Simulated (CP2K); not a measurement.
CuO:

```
Cu O
1.0
     3.42205    0.00000    0.00000
     0.00000    3.42205    0.00000
     0.00000    0.00000    4.26046
Cu O
2 2
Direct
  0.00000 0.50000 0.00000
  0.50000 0.00000 0.50000
  0.00000 0.00000 0.25000
  0.00000 0.00000 0.75000
```

Measurements of this composition are mostly on another form, of space group No. 15.

| Item | Value |
| --- | --- |
| Program | CP2K 2026.2 |
| Task | relaxation of cell and atoms |
| Functional | PBE |
| Potentials or basis | POTENTIAL_UZH Cu GTH-PBE-q11, O GTH-PBE-q6; TZVP-MOLOPT-PBE-GTH basis |
| Density cutoff | 8163 eV |
| k mesh | 6 × 6 × 5 |
| Occupations | fermi-dirac, width 0.0259 eV |
| Spin | no spin polarisation |

At the start: pressure -1.2 GPa; volume 12.47 Å³/atom.

Task: How do energy, volume and symmetry change on relaxing?

Result: Over 10 steps the energy falls by 376.1 meV/atom and the volume is 11.38 Å³/atom (-8.7 %); space group P4_2/mmc (No. 131, to 0.05 Å).

The path:
| step | energy change (eV) | largest force (eV/Å) | volume (Å³) |
| --- | --- | --- | --- |
| 1 | 0.0000 | 0.0000 | 49.89 |
| 2 | -0.0624 | 0.0046 | 49.73 |
| 3 | -0.8387 | 0.0050 | 47.26 |
| 4 | -1.2929 | 0.0051 | 44.62 |
| 5 | -1.3846 | 0.0662 | 43.03 |
| 6 | -1.4064 | 0.0680 | 43.20 |
| 7 | -1.5032 | 0.0042 | 45.20 |
| 8 | -1.5045 | 0.0045 | 45.50 |
| 9 | -1.5045 | 0.0044 | 45.54 |
| 10 | -1.5045 | 0.0044 | 45.54 |

Final structure:
```yaml
crystal:
  lattice:
    - [2.96570, 0.00000, 0.00000]
    - [0.00000, 2.96570, 0.00000]
    - [0.00000, 0.00000, 5.17736]
  atoms:
    - { symbol: Cu, position: [0.00000, 0.50000, 0.00000] }
    - { symbol: Cu, position: [0.50000, 0.00000, 0.50000] }
    - { symbol: O, position: [0.00000, 0.00000, 0.25000] }
    - { symbol: O, position: [0.00000, 0.00000, 0.75000] }
```

Caveat: the basis of atomic orbitals isn't converged, which shifts pressures, moduli and gaps; the run has no spin polarisation.

Timing: the PBE cell relaxation behind this (4 atoms in its input) took 55 min on 2 threads of AMD EPYC (Zen 3). Launch command: `OMP_NUM_THREADS=2 cp2k.psmp -i cuo_vcrelax.inp -o cuo_vcrelax.out`. The host was shared with other jobs, which can slow a run.
